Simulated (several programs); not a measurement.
## SrTe (h-MgO type) from semi-empirical methods to plane-wave DFT

SrTe in the h-MgO-type structure, relaxed with r2SCAN in the unnamed code, was computed with several methods. The symmetry is P6_3/mmc (No. 194, hexagonal); a = 5.677 Å, c = 6.642 Å in the conventional setting, 46.35 Å³ an atom. Sr is surrounded by 5 Te at 3.28–3.32 Å; Te is surrounded by 5 Sr at 3.28–3.32 Å. (Calculated; spin-unpolarised; the phase may be known or hypothetical.)

```
CELL_PARAMETERS angstrom
5.67695 0.00000 0.00000
-2.83847 4.91638 0.00000
0.00000 0.00000 6.64210
ATOMIC_POSITIONS crystal
Sr 0.33333 0.66667 0.25000
Sr 0.66667 0.33333 0.75000
Te 0.66667 0.33333 0.25000
Te 0.33333 0.66667 0.75000
```

Gaps and times are for a single point on this cell; volume and bulk modulus come from each method's own relaxation or energy curve at fixed shape, which is too stiff where a cell has free coordinates or axes. Times are rough, from shared hosts (Arm Neoverse V2), and each method has its own mesh and cell size. A dagger marks a closed or tiny gap in a crystal that DFT finds insulating: a failure of the method or a wrong SCF state. A double dagger marks a value from a curve with shape and coordinates held. A star marks a curve whose lowest point is an end point. PM6 (MOPAC), PM7 (MOPAC), GFN1-xTB (tblite), GFN2-xTB (tblite) treat a cluster of cells at its zone centre, which samples few k points: where these miss a band edge, the gap comes out too large for that reason alone. Gaps from k meshes are read at a limited set of points (mesh, symmetry points, PBE's band edges), so each method's own least gap may be somewhat smaller. xTB and the PM methods were fitted mostly to molecules, and can miss a solid's gap by electronvolts. Minimal bases can be far off for gaps. Times of the plane-wave ladder aren't listed, since it ran on unlike processors and cards. GLLB-SC's gap includes the derivative discontinuity. G0W0 is at finite bands, cutoff and mesh. d marks a direct gap, i an indirect one (no mark: not told apart), a dash a value that wasn't computed or didn't pass its checks.

```csv
method,kind,gap (eV),own volume (Å³/atom),bulk modulus (GPa),atoms computed,processor time
PBEsol,semilocal,–,44.57,–,4,–
PM6 (MOPAC),semi-empirical,5.62,–,–,cluster,–
PM7 (MOPAC),semi-empirical,7.61,–,–,cluster,–
light PBE (260 eV and a coarse mesh),light plane-wave,2.15 i,–,–,4,1.7 s
GFN1-xTB (tblite),tight binding,3.09,–,–,cluster,–
GFN2-xTB (tblite),tight binding,0.02†,51.41*‡,10*‡,cluster,–
PBE,semilocal,2.15 i,46.70,25‡,4,–
PBE/SZV (CP2K),small basis,1.36 d,51.77*‡,21*‡,4,–
LDA,semilocal,2.01 d,–,–,4,–
PBE/DZVP (CP2K),small basis,2.40 d,47.02‡,25‡,4,–
r2SCAN,semilocal,2.54 i,46.35,27‡,4,–
PBE+SOC,semilocal,2.07 i,–,–,4,–
PBE/single zeta (GPAW),small basis,2.34 i,–,–,4,–
GLLB-SC (GPAW),model potential,4.12,–,–,4,–
G0W0@PBE (120 eV screening cutoff),many-body,3.34,–,–,4,–
```

Against r2SCAN (2.54 eV) and with closed or daggered gaps left aside, the nearest gap at the points sampled is that of PBE/DZVP (CP2K) (-0.14 eV) and the farthest that of PM7 (MOPAC) (+5.07 eV). r2SCAN is only a yardstick of convenience: semilocal gaps usually lie below measured ones, which GLLB-SC and hybrids aim to mend.

Volumes against r2SCAN's: PBEsol -3.8 %, PBE +0.8 %.

Only the rows marked +SOC include spin-orbit coupling.
